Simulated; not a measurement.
The elements of this relaxed trial crystal are hidden behind letters.

```
lattice vectors (Å)
   5.7360    0.0000    0.0000
  -2.8680    4.9676    0.0000
   0.0000    0.0000    5.4639
fractional positions
X 0.5000 0.5000 0.2498
X 0.5000 0.0000 0.2498
X 0.0000 0.5000 0.2498
X 0.5000 0.5000 0.7502
X 0.0000 0.5000 0.7502
X 0.5000 0.0000 0.7502
X 0.0000 0.0000 0.5000
Z 0.0000 0.0000 0.0000
```

Computed with DFT PBE, scalar-relativistic, plane waves, PAW. Settings of the last relaxation (8-atom cell): 420 eV, 6×6×6 k points, Gaussian smearing of 0.10 eV, no spin polarisation.

* Space group: P6/mmm (No. 191)
* Conventional cell: a = 5.736 Å, c = 5.464 Å
* Volume per atom: 19.46 Å³
* Density: 6.00 g/cm³
* Energy over the elements: +0.07 eV/atom
* Gap on the 6×6×6 mesh of the 8-atom cell: 0 eV (a metal)

Energies are uncorrected and count from the elements' standard states at the same level.

Task: X is a p-block element of period 4 and Z is a p-block element of period 4. Which elements are they?

Result: X = Ga, Z = As, so the formula is Ga7As. Density times volume gives a mean mass of 6.00 × 19.46/1.6605 = 70.3 u per atom, and this set has 70.4 u. Among the elements that the hints allow, noble gases aside, only these give it. Around Ga on a site of symmetry 2mm lie 6 Ga at 2.73–2.87 Å, 2 As at 3.18 Å and 2 Ga at 3.18 Å; Ga on a site of symmetry 6/mmm is surrounded by 2 As at 2.73 Å and 12 Ga at 3.18 Å; As is surrounded by 2 Ga at 2.73 Å and 12 Ga at 3.18 Å.

Symmetry constrained the relaxation, so the result can be a saddle point. Another cell of the same search, in Fm-3m, lies 29 meV/atom lower, so this cell isn't the stable form at this level.

Timing: 3 of the runs behind this (PBE cell relaxation; inputs of 8 atoms) took 50 s to 4.1 min of wall time each, on one thread of Arm Neoverse V2. Launch command: `dft run input.yaml --threads 1 --pin off --max-ram 2560MiB --backend cpu --events-out ev --progress --plain --runs-dir out`. The hosts were shared with other jobs. The program was a development build.
